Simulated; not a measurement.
# TiAs: from a trial structure to a relaxed crystal

All numbers below come from an electronic-structure code, DFT PBE, scalar-relativistic, plane waves, PAW. Cutoff 420 eV, Γ-centred k mesh, Gaussian smearing, no spin polarisation in the final step.

The start puts TiAs on the zinc blende structure type (F-43m, No. 216), with Ti in place of Zn, As in place of S, at a guessed volume.

```yaml
crystal:
  lattice:
    - [0.00000, 2.65366, 2.65366]
    - [2.65366, 0.00000, 2.65366]
    - [2.65366, 2.65366, 0.00000]
  atoms:
    - { symbol: Ti, position: [0.00000, 0.00000, 0.00000] }
    - { symbol: As, position: [0.75000, 0.75000, 0.75000] }
```

Cell and atoms relax at zero pressure; the relaxation can't lower the symmetry of the start. After a coarse first stage the cell is made exact in the group found at 0.06 Å.

The zero of energy is the elements' standard structures at the same level; no fitted shifts are applied.

Question: Describe the relaxed structure.

Answer: It keeps F-43m (No. 216). The result has the zinc blende structure. Conventional cell: a = 5.762 Å. Ti is coordinated by 4 As at 2.50 Å; As is coordinated by 4 Ti at 2.50 Å.

Space group F-43m (No. 216). a = 5.762 Å, b = 5.762 Å, c = 5.762 Å, α = 90.00°, β = 90.00°, γ = 90.00°
```tsv
atom	site	symmetry	x	y	z
Ti	4a	-43m	0.0000	0.0000	0.0000
As	4c	-43m	0.2500	0.2500	0.2500
```

Question: What are its volume, energy, density and gap?

Answer: The volume per atom is 23.91 Å³. The density is 4.26 g/cm³ and the energy over the elements is -0.29 eV/atom. The gap on the 16×16×16 mesh is 0 eV (a metal).

The final run used a 16×16×16 mesh on its 2-atom cell and 0.10 eV smearing. The k mesh leaves about 4 meV/atom of noise in metals. Symmetry constrained the relaxation, so the result can be a saddle point. The steps took of the order of 22 core-seconds in all.

Cost: 3 runs of about 0.37 core-minutes in all, on Intel Xeon 6975P-C (Granite Rapids) (shared hosts).